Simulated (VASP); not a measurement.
# AlAs in VASP 6.6.1, relaxation

INCAR

```
PREC = Accurate
ENCUT = 600
ISIF = 4
LREAL = .FALSE.
LWAVE = .FALSE.
NSW = 40
NELM = 57
LASPH = .TRUE.
EDIFFG = -0.05
EDIFF = 1E-7
IBRION = 2
ISMEAR = -1
LCHARG = .FALSE.
GGA = PE
NBANDS = 11
SIGMA = 0.02
```

KPOINTS

```
KPOINTS created by Atomic Simulation Environment
0
Gamma
8 8 8
0 0 0
```

POSCAR

```
Al As
 1.0000000000000000
     0.0000000000000000    2.7120451545000002    2.7120451545000002
     2.7120451545000002    0.0000000000000000    2.7120451545000002
     2.7120451545000002    2.7120451545000002    0.0000000000000000
 Al  As
   1   1
Cartesian
  0.0000000000000000  0.0000000000000000  0.0000000000000000
  1.3560225772500001  1.3560225772500001  1.3560225772500001
```

The recommended PBE PAW datasets give the neutral cell 8 valence electrons.

Command

```
mpirun -np 1 vasp_std
```

OSZICAR

```
N       E                     dE             d eps       ncg     rms          rms(c)
DAV:   1     0.165340477626E+02    0.16534E+02   -0.32690E+03   638   0.625E+02
DAV:   2    -0.830314554292E+01   -0.24837E+02   -0.23810E+02   818   0.932E+01
DAV:   3    -0.933176183046E+01   -0.10286E+01   -0.10260E+01   828   0.190E+01
DAV:   4    -0.934013680481E+01   -0.83750E-02   -0.83739E-02   739   0.197E+00
DAV:   5    -0.934027666627E+01   -0.13986E-03   -0.13986E-03   783   0.256E-01    0.365E+00
DAV:   6    -0.912512259319E+01    0.21515E+00   -0.30928E-01   716   0.213E+00    0.215E+00
DAV:   7    -0.907748149671E+01    0.47641E-01   -0.19770E-01   710   0.182E+00    0.719E-01
DAV:   8    -0.907804793250E+01   -0.56644E-03   -0.11276E-02   695   0.535E-01    0.105E-01
DAV:   9    -0.907816562149E+01   -0.11769E-03   -0.36445E-04   769   0.114E-01    0.514E-02
DAV:  10    -0.907824500075E+01   -0.79379E-04   -0.10023E-04   694   0.548E-02    0.823E-03
DAV:  11    -0.907824958668E+01   -0.45859E-05   -0.13360E-05   768   0.182E-02    0.701E-03
DAV:  12    -0.907824916925E+01    0.41743E-06   -0.16391E-06   725   0.615E-03    0.268E-03
DAV:  13    -0.907824930476E+01   -0.13551E-06   -0.57173E-08   469   0.147E-03    0.160E-03
DAV:  14    -0.907824932898E+01   -0.24219E-07   -0.41336E-08   391   0.909E-04
   1 F= -.90782493E+01 E0= -.90782493E+01  d E =-.907825E+01
```

From OUTCAR

```
k-points           NKPTS =     29   k-points in BZ     NKDIM =     29   number of bands    NBANDS=     11

   NELECT =       8.0000    total number of electrons

   dimension x,y,z NGX =    32 NGY =   32 NGZ =   32
   dimension x,y,z NGXF=    64 NGYF=   64 NGZF=   64

  energy-cutoff  :      600.00
  volume of cell :       39.90
      direct lattice vectors                 reciprocal lattice vectors
     0.000000000  2.712045155  2.712045155    -0.184362712  0.184362712  0.184362712
     2.712045155  0.000000000  2.712045155     0.184362712 -0.184362712  0.184362712
     2.712045155  2.712045155  0.000000000     0.184362712  0.184362712 -0.184362712

 k-points in reciprocal lattice and weights: KPOINTS created by Atomic Simulation Env
   0.00000000  0.00000000  0.00000000       0.002
   0.12500000  0.00000000  0.00000000       0.016
   0.25000000  0.00000000  0.00000000       0.016
   0.37500000  0.00000000  0.00000000       0.016
   0.50000000  0.00000000  0.00000000       0.008
   0.12500000  0.12500000  0.00000000       0.012
   0.25000000  0.12500000  0.00000000       0.047
   0.37500000  0.12500000  0.00000000       0.047
   ...

 E-fermi :   5.4945

 k-point     1 :       0.0000    0.0000    0.0000
  band No.  band energies     occupation
      1      -7.5915      2.00000
      2       5.0494      2.00000
      3       5.0494      2.00000
      4       5.0494      2.00000
      5       8.1684      0.00000
      6       9.5586      0.00000
      7       9.5586      0.00000
      8       9.5586      0.00000
      9      14.3107      0.00000
     10      14.3107      0.00000
     11      14.6546      0.00000

 k-point     2 :       0.1250    0.0000    0.0000
  band No.  band energies     occupation
      1      -7.4121      2.00000
      2       3.5888      2.00000
      3       4.8670      2.00000
      4       4.8670      2.00000
      5       8.6309      0.00000
      6       9.8761      0.00000
      7       9.8761      0.00000
      8      10.2572      0.00000
      9      13.6283      0.00000
     10      13.6283      0.00000
     11      15.3202      0.00000

 k-point     3 :       0.2500    0.0000    0.0000
  band No.  band energies     occupation
      1      -6.9076      2.00000
      2       1.4071      2.00000
      3       4.5122      2.00000
      4       4.5122      2.00000
      5       8.2138      0.00000
      6      10.1947      0.00000
      7      10.1947      0.00000
      8      12.3152      0.00000
      9      13.5602      0.00000
     10      13.5602      0.00000
     11      14.8665      0.00000

 k-point     4 :       0.3750    0.0000    0.0000
  band No.  band energies     occupation
      1      -6.2325      2.00000
      2      -0.3772      2.00000
      3       4.2329      2.00000
      4       4.2329      2.00000
      5       7.8281      0.00000
      6       9.9647      0.00000
      7       9.9647      0.00000
      8      13.1272      0.00000
      9      15.0736      0.00000
     10      15.0736      0.00000
     11      15.7617      0.00000

 k-point     5 :       0.5000    0.0000    0.0000
  band No.  band energies     occupation
      1      -5.8529      2.00000
      2      -1.1376      2.00000
      3       4.1321      2.00000
      4       4.1321      2.00000
      5       7.6913      0.00000
      6       9.8047      0.00000
      7       9.8047      0.00000
      8      13.0111      0.00000
      9      17.1750      0.00000
     10      17.1750      0.00000
     11      17.3694      0.00000

 ...

  Total        3.9637224      3.9637224      3.9637224     -0.0000000      0.0000000     -0.0000000
  in kB      159.1816745    159.1816745    159.1816745     -0.0000000      0.0000000     -0.0000000
  external PRESSURE =     159.1816745 kB  Pullay stress =       0.0000000 kB

 POSITION                                       TOTAL-FORCE (eV/Angst)
 -----------------------------------------------------------------------------------
      0.00000      0.00000      0.00000        -0.000000     -0.000000     -0.000000
      1.35602      1.35602      1.35602         0.000000      0.000000      0.000000
 -----------------------------------------------------------------------------------
    total drift:                               -0.000000     -0.000000     -0.000000

  FREE ENERGIE OF THE ION-ELECTRON SYSTEM (eV)
  ---------------------------------------------------
  free  energy   TOTEN  =        -9.0782493290 eV

  energy  without entropy=       -9.0782493290  energy(sigma->0) =       -9.07824933
```

It converged. Results: relaxed cell vector lengths 3.835, 3.835, 3.835 Å; relaxed cell volume 39.90 Å³.

On sound settings the PBE relaxation ends at 47.12 Å³.

The run took about 6.5 s on one core of a shared host (Intel Xeon 6975P-C) and held 0.17 GiB at most.
